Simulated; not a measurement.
Ca₃BiN: input and output

The input, for the program (plane waves, PAW):

```yaml
crystal:
  lattice:
    - [4.908734, 0.0, 0.0]
    - [0.0, 4.908734, 0.0]
    - [0.0, 0.0, 4.908734]
  atoms:
    - { symbol: Bi, position: [0.5, 0.5, 0.5] }
    - { symbol: "N", position: [0.0, 0.0, 0.0] }
    - { symbol: Ca, position: [0.0, 0.5, 0.5] }
    - { symbol: Ca, position: [0.5, 0.0, 0.5] }
    - { symbol: Ca, position: [0.5, 0.5, 0.0] }
  symmetry: { tolerance: 0.0003 }
kpoints:
  mp_grid: { grid: [5, 5, 5], shift: [0, 0, 0] }
  band_path:
    path:
      - [0.0, 0.0, 0.0]
      - [0.0, 0.5, 0.0]
      - [0.5, 0.5, 0.0]
      - [0.0, 0.0, 0.0]
      - [0.5, 0.5, 0.5]
      - [0.0, 0.5, 0.0]
    npoints: 10
magnetization:
  spin_polarized: false
scf:
  occupations: { method: fermi_dirac, width: 0.0314 }
  lower_state_search: "off"
  max_iter: 200
hamiltonian:
  pseudopotentials: { kind: paw }
  xc: pbe
basis:
  ecutwfc: 420
  fft_grid_basis: typed
output:
  forces: true
  stress: true
  eigenvalues: true
  bader: true
  populations: true
  elf: true
  write_potential: true
  volumetric_format: npy
  dos:
    e_range: [-12, 8]
    de: 0.05
    projected: { site_lists: { Bi: [Bi], Ca: [Ca], "N": ["N"] } }
checkpoint:
  read: saved_state
```

The run starts from an earlier solution of this cell. 

Output (shortened):

```
Free energy (F): -18221.6276 eV
Harris-Foulkes:  -18221.6276 eV  (|F-HF|=9.57e-10)
Internal energy: -18221.6264 eV  (E = F + TS)
E sigma→0 (E₀):  -18221.6270 eV
Entropy (-TS):   -0.0011 eV (-0.229 meV/atom)
Fermi energy:    9.2974 eV
--- Per-component energies (eV) ---
  E_band       = -498.5272
  E_kinetic    = 1295.2083
  E_local      = -4562.9458  (includes V_loc(G=0)·N_el)
  E_nonlocal   = 795.7651
  E_hartree    = 1606.9064
  E_xc         = -632.6947
  E_vxc        = -747.1917  (∫ρ·V_xc dr)
  E_paw        = -13362.9654  (= ΣΔE_a)
  E_vpaw       = -493.1740  (= ΣTr[D̂ρ^β])
  E_aug_tail   = -0.0004  (compensation charges beyond the density's cutoff)
  E_ewald      = -3360.8999
  E_smearing   = -0.0011  (= −TS)
--- Stress (GPa, compression-positive) ---
       35.5164       0.0000       0.0000
        0.0000      35.5164       0.0000
        0.0000       0.0000      35.5164
  P = ⅓ Tr σ = 35.5164 GPa (355.164 kbar)
--- Löwdin populations: 5 sites ---
  site symbol       q [e]
     0     Bi     16.9686
     1      N      6.2983
     2     Ca      8.4334
     3     Ca      8.4334
     4     Ca      8.4334
  spilling = 0.0287 (of n_electrons = 50.0000)
--- Bader charges: 5 sites ---
  site symbol  charge [e]  shift [e]
     0     Bi     -1.7004     0.0026
     1      N     -1.7570     0.0000
     2     Ca      1.1525     0.0009
     3     Ca      1.1525     0.0009
     4     Ca      1.1525     0.0009
```

Origin: a known structure type with other elements, at an estimated volume, so it need not be a known compound. Caveats: atoms or cell far from equilibrium.

The run behind this (5 atoms in its input) took 31 s (wall time) on one thread (processor not recorded). The program was a development build.
